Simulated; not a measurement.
Relaxed sheet of InAsH2 (a trial structure of the chair type), cell area A = 16.452 Å²:

```
In As H
1.0
     4.35857    0.00000    0.00000
    -2.17929    3.77463    0.00000
     0.00000    0.00000   32.00000
In As H
1 1 2
Direct
  0.33333 0.66667 0.51359
  0.66667 0.33333 0.48665
  0.33333 0.66667 0.56778
  0.66667 0.33333 0.43917
```

The calculation used DFT PBE+D3(BJ), scalar-relativistic, plane waves, PAW. Plane waves to 420 eV, a k mesh through Γ of 9×9×1 on the computed 4-atom cell and Gaussian smearing (0.02 eV); no spin polarisation. The sheet is isolated along c (Coulomb cut-off).

Under strain along x with y held, atoms relaxed, stress positive in compression; ΔE is the free energy at this smearing, of which the stress is the derivative:

```csv
strain (%),σxx (N/m),σyy (N/m),ΔE (meV/cell),thickness (Å)
-2,0.609,0.248,6.27,4.136
+2,-0.536,-0.212,5.49,4.095
```

Problem. Which in-plane elastic constants follow from the stresses?

Solution. Central differences over Δε = 0.04 give C11 = 28.6 N/m from the stress along the strain and C12 = 11.5 N/m from the stress across it. The sheet is hexagonal, so C22 = C11: Poisson's ratio is C12/C11 = 0.40, Young's modulus (C11² − C12²)/C11 = 24 N/m and the shear modulus (C11 − C12)/2 = 8.6 N/m.

Problem. Do the energies agree?

Solution. The second difference [ΔE(−ε) + ΔE(+ε)]/(A·ε²) = (6.27 + 5.49) meV/(16.452 Å² × 0.0004) × 16.02 N/m per eV/Å² = 28.6 N/m should equal C11 = 28.6 N/m; they differ by 0.0 %, so the two routes agree. The stress in compression and in tension differ in size because of the third-order constants.

Problem. The unstrained thickness between the outer atoms is 4.115 Å. How does it respond?

Solution. d ln t/dε = (4.095 − 4.136)/(4.115 × 0.04) = -0.25: the sheet thins as it is stretched, as its bonds turn towards the plane.

Problem. The gap on the k mesh is 1.439 eV at −2 %, 1.421 eV unstrained and 1.277 eV at +2 %. What is its slope?

Solution. On the stretched side -72 meV a percent, on the compressed side -9 meV a percent. The slopes differ, though both band edges stay at the same k points of the mesh: the gap curves with strain, or bands of different character cross there.

The sheet is soft, and its shear modulus of 8.6 N/m is small beside C11. This suggests that the long, polar In–As bonds resist bending weakly compared with stretching, which also favours the large Poisson's ratio.

The uneven gap slopes probably reflect the symmetry of the valence edge. If that edge lies at Γ, as is usual for hydrogenated sheets of this type, it is a degenerate pair of in-plane, As-rich p states. Uniaxial strain of either sign splits the pair and pushes one member up, narrowing the gap. The accompanying area change shifts the s-like conduction edge relative to the p states, narrowing the gap in tension and widening it in compression. The two effects thus add on stretching and nearly cancel on compression, giving a kink at zero strain rather than smooth curvature. Spin-orbit coupling would already split the pair in the unstrained sheet and round off this kink. The positive elastic constants support stability against small homogeneous in-plane strains, but not against finite-wavevector phonons or loss of hydrogen.

Wall-clock times with 4 atoms in the input, where recorded: PBE+D3(BJ) cell relaxation, 39 s; PBE+D3(BJ) relaxation (3 runs), 52 to 69 s each. They ran on one thread (processor not recorded). Each time covers all that its run computed. The program was a development build.
